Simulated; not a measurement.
This SnCl structure is the end of a relaxation. The cell was found from a structure generator's guess, not taken from experiment.

Theory: DFT PBE, scalar-relativistic, plane waves, PAW. Cutoff 420 eV, Γ-centred mesh, Gaussian smearing, no spin polarisation.

```
Sn Cl
1.0
     1.74949    1.01007    4.77591
    -1.74949    1.01007    4.77591
     0.00000   -2.02014    4.77591
Sn Cl
1 1
Direct
  0.50000 0.50000 0.50000
  0.00000 0.00000 0.00000
```

The zero of energy is the elements' standard structures at the same level (Cl₂ as a molecule); no fitted shifts are applied. The references include grey tin.

Question: Find its symmetry and describe it.

Answer: R-3m (No. 166). Conventional cell: a = 3.499 Å, c = 14.328 Å. Around Sn lie 6 Cl at 3.13 Å and 6 Sn at 3.50 Å; Cl is surrounded by 6 Sn at 3.13 Å and 6 Cl at 3.50 Å.

Question: How far does it lie from the elements in energy?

Answer: −0.51 eV/atom. It lies below the elements, which doesn't yet make it stable against other compounds or structures.

Question: Is it a metal?

Answer: Yes, bands cross the Fermi level on the 18×18×18 mesh.

The last run used an 18×18×18 mesh for its 2-atom cell and Gaussian smearing of 0.10 eV. An odd number of electrons in the primitive cell allows no gap without spin; a larger cell or a magnetic state could open one. Symmetry constrained the relaxation, so the result can be a saddle point.

Wall time of the runs with 2 atoms in the input, where recorded: PBE single point, 2.3 s; PBE cell relaxation (2 runs), 38 to 78 s each. They ran on one thread of Arm Neoverse V2. Launch command: `dft run input.yaml --threads 1 --pin off --max-ram 2560MiB --backend cpu --events-out ev --progress --plain --runs-dir out`. This isn't a like-for-like benchmark. The hosts were shared with other jobs. The program was a development build.
